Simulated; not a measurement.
Th$_{2}$SbN$_{2}$ under several functionals and dispersion corrections (calculated)

Starting cell:

```yaml
crystal:
  lattice:
    - [-2.01651, 2.01651, 6.83888]
    - [2.01651, -2.01651, 6.83888]
    - [2.01651, 2.01651, -6.83888]
  atoms:
    - { symbol: Th, position: [0.33485, 0.33485, 0.00000] }
    - { symbol: Th, position: [0.66515, 0.66515, 0.00000] }
    - { symbol: N, position: [0.75000, 0.25000, 0.50000] }
    - { symbol: N, position: [0.25000, 0.75000, 0.50000] }
    - { symbol: Sb, position: [0.00000, 0.00000, 0.00000] }
```

Plane waves and PAW, scalar-relativistic (no spin–orbit coupling), 8×8×8 k-mesh. No spin polarisation. In the setting of the table the starting cell (space group I4/mmm) has 7.410 × 7.410 × 7.410 Å, angles 148.4 / 148.4 / 45.3°. Each functional was followed to zero pressure with shape and atoms relaxed, then fitted over four more volumes from -4 to +6 % of it, the range differing by functional. The measured volume is 22.25 Å³/atom.

Problem. What cell, stiffness and gap does each give?

Solution. 
| functional | V0 (Å³/atom) | against the measured volume (%) | cell | B0 (GPa) | B′ from the pressures | gap on the mesh | cutoff (eV) |
| --- | --- | --- | --- | --- | --- | --- | --- |
| LDA | 21.49 | -3.4 | 7.336 × 7.336 × 7.336 Å, angles 148.5 / 148.5 / 45.2° | 79 | 4.0 | zero (metallic on this mesh) | 420 |
| r2SCAN + rVV10 | 22.50 | +1.1 | 7.471 × 7.471 × 7.471 Å, angles 148.6 / 148.6 / 44.9° | 77 | 3.9 | zero (metallic on this mesh) | 500 |

The volumes span 4.7 %, from LDA to r2SCAN + rVV10, while B0 hardly moves (77 to 79 GPa). Nearest to the measured volume is r2SCAN + rVV10 (+1.1 %); the calculation has no thermal expansion or zero-point motion. Of 3 runs of this kind 1 is left out: 1 is in doubt (a loose fit, a gap or moment that comes and goes along the fit, no cell at zero pressure, a state that may not be the lowest or a known fault).

Caveats: the cell was built from a structure type's sites at the measured volume.

Points behind the fit for LDA:

```tsv
V (Å³/atom)	E − Emin (meV/atom)	P (GPa)
21.064	2.19	1.62
21.494	0.00	-0.01
21.924	2.03	-1.51
22.354	7.90	-2.85
22.784	17.20	-4.06
```

The smaller LDA volume fits that functional's usual overbinding. The acute cell angle is slightly narrower with r2SCAN + rVV10, so its expansion relative to LDA is somewhat greater along the stacking axis than in the plane. This suggests that the softer Th–Sb contacts between the thorium nitride layers take up more of the difference than the strong, polar Th–N bonds within them. The similar bulk moduli belong to different equilibrium volumes: compressed to the LDA volume, the r2SCAN + rVV10 crystal would be clearly the stiffer of the two.

The metallic result follows from electron counting. With Th(IV) and nitride, antimony is left formally as Sb²⁻, one electron short of a filled p shell. The primitive cell therefore holds an odd number of electrons, and without spin polarisation its bands cannot all be completely filled or empty. Agreement between the functionals is thus no independent evidence for metallicity, and a gap opened by Sb–Sb pairing in a larger cell is not tested.

Run times: 12 of the runs behind this (inputs of 5 atoms) took 17 to 46 s of wall time each (median 28 s), on 8 threads of Arm Neoverse N1. Launch command: `dft run input.yaml --threads 8 --pin off --max-ram 12288MiB --backend cpu --events-out ev --progress --plain --runs-dir out`. The hosts were shared, so the times are rough. The program was a development build.
